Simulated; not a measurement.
## ThP in the zincblende structure

Computed with an electronic-structure code (plane waves, PAW, 420 eV cutoff): HSE06, scalar-relativistic, no spin polarisation, Γ-centred 6×6×6 mesh, 0.05 eV Gaussian smearing. The datasets are the program's generated set soft_2.

```yaml
crystal:
  lattice:
    - [0.00000, 3.21316, 3.21316]
    - [3.21316, 0.00000, 3.21316]
    - [3.21316, 3.21316, 0.00000]
  atoms:
    - { symbol: Th, position: [0.00000, 0.00000, 0.00000] }
    - { symbol: P, position: [0.25000, 0.25000, 0.25000] }
```

This is a trial structure; measured cells of the compound in the Crystallography Open Database are in space group Fm-3m (rock salt).

The cell above was scaled in volume, its shape and atoms being fixed by the lattice's symmetry. Energies are counted from the cell above.

The volume is at zero pressure for this level.

| V (Å³/atom) | ΔE (meV/atom) | P from the stress (GPa) |
| --- | --- | --- |
| 31.847 | 13.02 | 3.25 |
| 32.510 | 3.14 | 1.54 |
| 33.174 | 0.00 | 0.00 |
| 33.837 | 2.97 | -1.41 |
| 34.501 | 11.49 | -2.69 |

Problem. Do the energies and the pressures agree? Compare −ΔE/ΔV between neighbouring points (1 meV/Å³ = 0.1602 GPa) with the mean of their pressures.

Solution. 
```
interval (Å³/atom)  −ΔE/ΔV (GPa)  mean P (GPa)
    31.85 to 32.51           2.4           2.4
    32.51 to 33.17           0.8           0.8
    33.17 to 33.84          -0.7          -0.7
    33.84 to 34.50          -2.1          -2.0
```
They differ by 0.01 GPa at most.

Problem. What do the two routes give for V0, B0 and B0′?

Solution. A third-order Birch–Murnaghan fit of the energies: V0 = 33.17 Å³/atom, B0 = 74 GPa, B0′ = 3.8. A polynomial of P in ln V, with B = −dP/d ln V at P = 0: V0 = 33.17 Å³/atom, B0 = 74 GPa, B0′ = 3.8.

B0·V0 = 73.8 GPa × 33.17 Å³ = 15.27 eV/atom sets the scale: near the minimum ΔE ≈ ½ B0 V0 x², with x = V/V0 − 1, and a pressure of 0.7 GPa squeezes the volume by about 1 %. At the ends of the curve: x = −4.0 % predicts 12.2 meV/atom and the run gives 13.0; x = +4.0 % predicts 12.2 meV/atom and the run gives 11.5. The lopsidedness is anharmonic: atoms resist being pushed together more than being pulled apart.

No spin–orbit coupling, a notable omission for heavy elements. The cell is a metal with an odd number of electrons, and spin polarisation wasn't tried. Pressures of hybrids are less tightly converged. For a metal under a hybrid functional this mesh is coarse.

Time and hardware: 5 of the runs behind this (HSE06 single point; inputs of 2 atoms) took 19 s to 2 min of wall time each (median 23 s), on 4 threads (processor not recorded). The program was a development build.
